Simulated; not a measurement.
Structures of NbAl₃Pb: which is lowest?

Plane-wave DFT with scalar-relativistic PAW potentials, cutoff 420 eV, Γ-centred meshes chosen by cell and gap, Gaussian smearing with energies taken to zero width. Every cell was relaxed (cell and atoms) in a run of its own, within the symmetry of its start. Functional: PBE.

Relaxed structures (starts from databases or built by putting these elements on another compound's sites):
A. Cmmm, 5 atoms in the computed cell, a = 7.137 Å, b = 7.205 Å, c = 5.070 Å; sites (symmetry × multiplicity) Al ..2/m × 4 + mmm × 2, Nb mmm × 2, Pb mmm × 2; start: built
B. P4mm, 5 atoms in the computed cell, a = 3.830 Å, c = 7.704 Å; sites (symmetry × multiplicity) Al 2mm. × 2 + 4mm × 1, Nb 4mm × 1, Pb 4mm × 1; start: built

**Question.** Rank them by energy. Could pressure change the order?

**Answer.**
| structure | group | E − E(lowest) (meV/atom) | V (Å³/atom) | gap on mesh (eV) |
| --- | --- | --- | --- | --- |
| B | P4mm | 0.0 | 22.60 | 0.00 |
| A | Cmmm | 503 | 26.07 | 0.00 |

B is lowest, 503 meV/atom under A. The lowest is also the densest of these, so pressure wouldn't bring one of the others in at first order. Other structures may lie lower than all of these, and vibrations aren't counted.

Spin-orbit coupling is left out, which matters for the bands of heavy elements. For Tl, Pb and Bi spin-orbit coupling shifts energies too.

Of two timed runs behind this (PBE cell relaxation; inputs of 5 atoms), the shorter took 49 s of wall time and the longer 2.4 min, on one thread of Arm Neoverse V2 or virtual AMD Turin (Zen 5). Launch command: `dft run input.yaml --threads 1 --pin off --max-ram 2560MiB --backend cpu --events-out ev --progress --plain --runs-dir out`. The hosts were shared with other jobs. The program was a development build.
